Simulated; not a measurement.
Calculated 119Sn Mössbauer parameters for SnO2 at a changed volume

Cell: a diffraction structure from the COD, relaxed with PBE at fixed cell and then changed (volume scaled by 1.04, ions relaxed).

Space group P4_2/mnm (No. 136); a = 4.8003, c = 3.2284 Å.

| site | Wyckoff | site symmetry | x | y | z |
| --- | --- | --- | --- | --- | --- |
| Sn | 2a | m.mm | 0.0000 | 0.0000 | 0.0000 |
| O | 4f | m.2m | 0.3063 | 0.3063 | 0.0000 |

One atom of each set is listed.

Level of theory: DFT, PBE, plane waves and PAW, scalar-relativistic, 420 eV cutoff, Γ-centred 7×7×9 k-points, Fermi–Dirac smearing 0.02 eV.

Isomer shifts (against SnO₂) follow from the electron density at the nucleus, δ = α(ρ − ρ₀), with α = 0.099 mm s⁻¹ a₀³ and ρ₀ = 183191.44 a₀⁻³ from a line fitted to 8 measured compounds at this level of theory (rms miss 0.12 mm/s). ΔE_Q = ½eQV_zz(1 + η²/3)^½ with Q = -0.132 b for the 23.9 keV state.

(1) Where do the absorption lines lie?

## Answers

(1) Sn (2 atoms a cell): δ = 0.03, |ΔE_Q| = 0.48 mm/s, a doublet at -0.21 and 0.27 mm/s.

Without spin–orbit coupling (the program notes it for Sn) the gradients can shift by some per cent, and by up to a factor of two, as the program warns.

Timing: the run behind this (6 atoms in its input) took 13 s of wall time on one thread of Intel Xeon 6975P-C (Granite Rapids), with a peak memory of 0.47 GiB. The command was `dft run input.yaml --threads 1 --pin off --max-ram 3072MiB --backend cpu --events-out ev --progress --plain --runs-dir out`. The host was shared, and the program was a development build.
